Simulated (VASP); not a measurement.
# SnO₂: band structure

SnO₂, P4_2/mnm (no. 136), 6 atoms in the cell. TB-mBJ; PAW potentials Sn_d, O (PBE set).

What the run is for: bands; k points a path segment: 32; Route: KPOINTS_OPT.

## Input

INCAR.step1:
```
SYSTEM = SnO2
ALGO = Normal ; EDIFF = 1E-7
EFERMI = MIDGAP ; ENCUT = 640
GGA = PE ; GGA_COMPAT = .FALSE.
ISMEAR = 0 ; KPAR = 2
LASPH = .TRUE. ; LCHARG = .FALSE.
LREAL = .FALSE. ; LWAVE = .TRUE.
NBANDS = 52 ; NELM = 120
PREC = Accurate ; SIGMA = 0.03
```

INCAR.step2, as INCAR.step1 but for:
```
- GGA = PE
- LWAVE = .TRUE.
+ ISTART = 1
+ LMIXTAU = .TRUE.
+ LWAVE = .FALSE.
+ METAGGA = MBJ
```

KPOINTS:
```
Automatic mesh
0
Gamma
  6 6 9
  0 0 0
```

KPOINTS_OPT:
```
path GXMGZRAZ,XR,MA
32
line-mode
reciprocal
 0.0000000000  0.0000000000  0.0000000000  G
 0.0000000000  0.5000000000  0.0000000000  X

 0.0000000000  0.5000000000  0.0000000000  X
 0.5000000000  0.5000000000  0.0000000000  M

 0.5000000000  0.5000000000  0.0000000000  M
 0.0000000000  0.0000000000  0.0000000000  G

 0.0000000000  0.0000000000  0.0000000000  G
 0.0000000000  0.0000000000  0.5000000000  Z

 0.0000000000  0.0000000000  0.5000000000  Z
 0.0000000000  0.5000000000  0.5000000000  R

 0.0000000000  0.5000000000  0.5000000000  R
 0.5000000000  0.5000000000  0.5000000000  A

 0.5000000000  0.5000000000  0.5000000000  A
 0.0000000000  0.0000000000  0.5000000000  Z

 0.0000000000  0.5000000000  0.0000000000  X
 0.0000000000  0.5000000000  0.5000000000  R

 0.5000000000  0.5000000000  0.0000000000  M
 0.5000000000  0.5000000000  0.5000000000  A
```

POSCAR:
```
SnO2
1.0
    4.7380000000      0.0000000000      0.0000000000
    0.0000000000      4.7380000000      0.0000000000
    0.0000000000      0.0000000000      3.1865000000
Sn O
2 4
Direct
    0.5000000000      0.5000000000      0.5000000000
    0.0000000000      0.0000000000      0.0000000000
    0.8071000000      0.1929000000      0.5000000000
    0.6929000000      0.6929000000      0.0000000000
    0.1929000000      0.8071000000      0.5000000000
    0.3071000000      0.3071000000      0.0000000000
```

Commands (each step's output is kept before the next begins):
```
cat potpaw_PBE.64/Sn_d/POTCAR potpaw_PBE.64/O/POTCAR > POTCAR
cp INCAR.step1 INCAR
mpirun -np 2 vasp_std > vasp.out
cp INCAR.step2 INCAR
mpirun -np 2 vasp_std > vasp.out
```

## Result

- Smallest gap over path and mesh (eV): 3.176
- Fermi level (eV): 8.122

Limits: Spin-orbit coupling is off, though it shifts bands of the heavy elements by a tenth of an eV or more.

VASP 6.6.1 took 1164 s on 2 cores (Intel Xeon Platinum 8259CL @ 2.50GHz (Skylake/Cascade Lake)), a shared host.
